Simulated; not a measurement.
ZnO in the h-MgO-type structure was put through the program (plane waves). It starts from the r2SCAN minimum.

The cell given to it:
```
CELL_PARAMETERS angstrom
3.41653 0.00000 0.00000
-1.70827 2.95880 0.00000
0.00000 0.00000 4.47757
ATOMIC_POSITIONS crystal
Zn 0.33333 0.66667 0.25000
Zn 0.66667 0.33333 0.75000
O 0.66667 0.33333 0.25000
O 0.33333 0.66667 0.75000
```

The log, with set-up remarks and timings taken out:
```
Functional definition: HSE06
Crystal: 4 atoms, lattice volume = 45.263 Å³
Basis set: ecut = 420 eV, 891 PW (Γ)
Bands: 22, of which v1, the nominal top of the filled ones, is band 18 counted from 1 (17 counted from 0)
Symmetry: 24 space group operations
Space group: P63/mmc (ITA 194)
k-points: 21 of 144
preconditioner: auto → none  [insulator: Δε(μ)=2.761 eV  σ=0.020 eV  ℏωp=33.1 eV]
Exchange kernel: α = 0.2500, screened, ω = 0.2079 Å⁻¹, Wigner–Seitz truncation, v(0) = 1044.1778 eV·Å³, q-mesh 6×6×4
relax step 1: F+E_penalty+E_count = -7773.15034737 eV  P = +1.378 GPa  Ω = 45.263 Å³
relax step 2: F+E_penalty+E_count = -7773.15083644 eV  P = +0.587 GPa  Ω = 45.486 Å³
relax step 3: F+E_penalty+E_count = -7773.15049180 eV  P = -0.001 GPa  Ω = 45.658 Å³
relax step 4: F+E_penalty+E_count = -7773.15047637 eV  P = -0.011 GPa  Ω = 45.663 Å³
relax step 5: F+E_penalty+E_count = -7773.15199876 eV  P = +0.039 GPa  Ω = 45.663 Å³  (SCF on a basis re-selected at this cell)
relax step 6: F+E_penalty+E_count = -7773.15193546 eV  P = +0.002 GPa  Ω = 45.682 Å³
relax step 7: F+E_penalty+E_count = -7773.15215237 eV  P = +0.001 GPa  Ω = 45.682 Å³  (SCF on a basis re-selected at this cell)
Free energy (F): -7773.152152 eV
Fermi energy:    7.767374 eV
--- Per-component energies (eV) ---
  E_band       = 10.662356
  E_kinetic    = 613.463611
  E_local      = -3939.625547
  E_nonlocal   = 1342.893867
  E_hartree    = 1632.552960
  E_xc         = -333.982117
  E_vxc        = -230.670727
  E_exx        = -122.762557
  E_paw        = -3952.111539
  E_vpaw       = -794.983868
  E_ewald      = -3014.813005
  E_core_change = 1.228014
--- Stress (GPa, compression-positive) ---
       -0.000572       0.000000       0.000000
        0.000000      -0.000572       0.000000
        0.000000       0.000000       0.004104
  P = ⅓ Tr σ = 0.0010 GPa (0.010 kbar)
--- Relaxed structure (5 steps of the walk, 5 accepted, 2 SCFs on fresh bases) ---
  F+E_penalty+E_count = -7773.15215237 eV
  cell:  # Å, volume = 45.6817 Å³
    - [3.423840, 0.000000, 0.000000]
    - [-1.711920, 2.965133, 0.000000]
    - [0.000000, 0.000000, 4.499709]
  atoms:
    - { symbol: Zn, position: [0.333333, 0.666667, 0.250000] }
    - { symbol: Zn, position: [0.666667, 0.333333, 0.750000] }
    - { symbol: O, position: [0.666667, 0.333333, 0.250000] }
    - { symbol: O, position: [0.333333, 0.666667, 0.750000] }
```

Task: Write the input file that gave this output.

Result:
```yaml
crystal:
  # lattice and atoms as above
kpoints:
  mp_grid: { grid: [6, 6, 4] }
hamiltonian:
  xc: hse06
scf:
  occupations: { method: fermi_dirac, width: 0.02 }
relax:
  f_tol: 0.005
  cell: {}
```
The term E_exx shows exact exchange. The relax steps with a changing cell volume need the relax block with cell. Keys that aren't typed take their defaults; thresholds and the kind of smearing can't be read off these lines.

Command: `dft run input.yaml --threads 2 --pin off --max-ram 2211MiB --backend cpu --events-out ev --progress --plain --runs-dir out`.

Computed, not measured; no magnetism was allowed, and whether the structure is a known phase isn't checked.

Timing: 4 timed runs behind this (inputs of 4 atoms) took 10 s to 5.2 min of wall time each, on 2 threads (processor not recorded). Among them: r2SCAN relaxation, 87 s; HSE06 relaxation, 5.2 min. The times give a sense of scale, and aren't a controlled comparison. The program was a development build.
